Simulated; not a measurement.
All numbers below come from DFT PBE, scalar-relativistic, plane waves, PAW. Settings: cutoff 420 eV, Γ-centred meshes spaced at most about 0.3 Å⁻¹, and about 0.25 Å⁻¹ or finer for metals (2π included), Gaussian smearing. No spin polarisation.

All energies are static (0 K, no zero-point motion).

Problem. Order these relaxed structures of ScSbS3 by energy, lowest first, with the energy over the lowest of them.
A.

Space group P6mm (No. 183). a = 4.335 Å, b = 4.335 Å, c = 9.078 Å, α = 90.00°, β = 90.00°, γ = 120.00°
| atom | site | symmetry | x | y | z |
| --- | --- | --- | --- | --- | --- |
| Sc | 1a | 6mm | 0.0000 | 0.0000 | 0.4407 |
| Sb | 1a | 6mm | 0.0000 | 0.0000 | 0.9155 |
| S | 2b | 3m. | 0.3333 | 0.6667 | 0.5378 |
| S | 1a | 6mm | 0.0000 | 0.0000 | 0.1686 |

B.

Space group P-6m2 (No. 187). a = 4.119 Å, b = 4.119 Å, c = 7.926 Å, α = 90.00°, β = 90.00°, γ = 120.00°
```csv
atom,site,symmetry,x,y,z
Sc,1b,-6m2,0.0000,0.0000,0.5000
Sb,1c,-6m2,0.3333,0.6667,0.0000
S,2i,3m.,0.6667,0.3333,0.7964
S,1d,-6m2,0.3333,0.6667,0.5000
```

Solution. B (0 meV/atom), A (327 meV/atom). Counting S atoms around Sb and Sc (those within 1.25 times the shortest such distance or 1.15 times the sum of covalent radii, 1.27 where that leaves under three): B has Sc 3, Sb 6; A has Sc 7, Sb 1. Both come from invented guesses. Shaken at random and relaxed again, B falls into a cell with space group Cm (No. 8), 0.33 eV/atom lower and the lowest form computed, so it is a saddle point or a shallow minimum.

Weakly bound directions are ill-defined at this level, which has no dispersion term (P6mm), and this can change margins and order among such cells. These runs have no spin–orbit coupling, which can matter for Sb. Cells without such a test can be saddle points. Some types were kept out of the candidates beforehand, so the set may lack a known form.
